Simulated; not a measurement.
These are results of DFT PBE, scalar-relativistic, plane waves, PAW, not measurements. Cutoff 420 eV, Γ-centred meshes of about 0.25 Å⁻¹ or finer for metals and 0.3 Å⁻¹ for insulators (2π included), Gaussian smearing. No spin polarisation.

These are static total energies at zero pressure.

Two relaxed structures of Al₃B₂W:

1.

```yaml
crystal:
  lattice:
    - [3.02578, 0.00000, 0.00000]
    - [0.00000, 1.68521, 7.02966]
    - [0.00000, -1.68521, 7.02966]
  atoms:
    - { symbol: Al, position: [0.50000, 0.80064, 0.80064] }
    - { symbol: Al, position: [0.00000, 0.41153, 0.41153] }
    - { symbol: Al, position: [0.50000, 0.59314, 0.59314] }
    - { symbol: B, position: [0.00000, 0.03066, 0.03066] }
    - { symbol: B, position: [0.50000, 0.96443, 0.96443] }
    - { symbol: W, position: [0.00000, 0.19961, 0.19961] }
```

2.

```yaml
crystal:
  lattice:
    - [3.09288, 0.00000, 0.00000]
    - [0.00000, 1.63414, 6.99472]
    - [0.00000, -1.63414, 6.99472]
  atoms:
    - { symbol: Al, position: [0.00000, 0.19836, 0.19836] }
    - { symbol: Al, position: [0.50000, 0.79975, 0.79975] }
    - { symbol: Al, position: [0.50000, 0.58697, 0.58697] }
    - { symbol: B, position: [0.00000, 0.03460, 0.03460] }
    - { symbol: B, position: [0.50000, 0.96813, 0.96813] }
    - { symbol: W, position: [0.00000, 0.41219, 0.41219] }
```

Problem. Which arrangement of the elements on these sites is preferred, and by what margin?

Solution. Cell 2 is lower, by 19 meV/atom. The two share one framework of sites and differ in which element sits where. Cell 1 has space group Amm2 (No. 38), 11.9 Å³/atom and no gap on its mesh; cell 2 has space group Amm2 (No. 38), 11.8 Å³/atom and no gap. Counting B atoms around Al and W (those within 1.25 times the shortest such distance or 1.15 times the sum of covalent radii; the shortest distance is added where it is long for a bond; a slash parts the counts of unlike sites), cell 1 has Al 1/6/6 from 2.4 Å, W 1 and cell 2 has Al 1/6, W 6. Cell 1 and cell 2 both hold B–B chains. In cell 1, Al on its first site has 1 B at 2.30 Å, 4 W at 2.67 Å, 4 Al at 2.75 Å and 3 Al at 2.92–3.03 Å; B on its first site has 2 B at 1.78 Å, 1 W at 2.38 Å and 6 Al at 2.38–2.43 Å; around W lie 1 B at 2.38 Å, 8 Al at 2.67–2.71 Å, 1 Al at 2.98 Å, 2 W at 3.03 Å and 2 W at 3.37 Å; 3 more sites not described. In cell 2, Al on its first site is surrounded by 1 B at 2.29 Å, 8 Al at 2.66–2.74 Å and 1 W at 2.99 Å; B on its first site has 2 B at 1.80 Å, 5 Al at 2.29–2.37 Å and 2 W at 2.37 Å; around W lie 6 B at 2.37–2.38 Å, 7 Al at 2.75–2.99 Å and 4 W at 3.09–3.27 Å; 3 more sites not described. Both come from trial cells of a structure search, whose lowest cell (Cm, 12.1 Å³/atom) lies 72 meV/atom below the lower of the two.

For metals, differences of a few meV/atom aren't resolved. These runs have no spin–orbit coupling, which can matter for W. With atoms moved at random, cell 2 came back. Cell 1 had no clear such test and can be a saddle point.

Timing: 3 of the runs behind this (PBE cell relaxation; inputs of 6 atoms) took 2.2 to 3.7 min of wall time each, on one thread of Arm Neoverse V2. Launch command: `dft run input.yaml --threads 1 --pin off --max-ram 2560MiB --backend cpu --events-out ev --progress --plain --runs-dir out`. The hosts were shared with other jobs. The program was a development build.
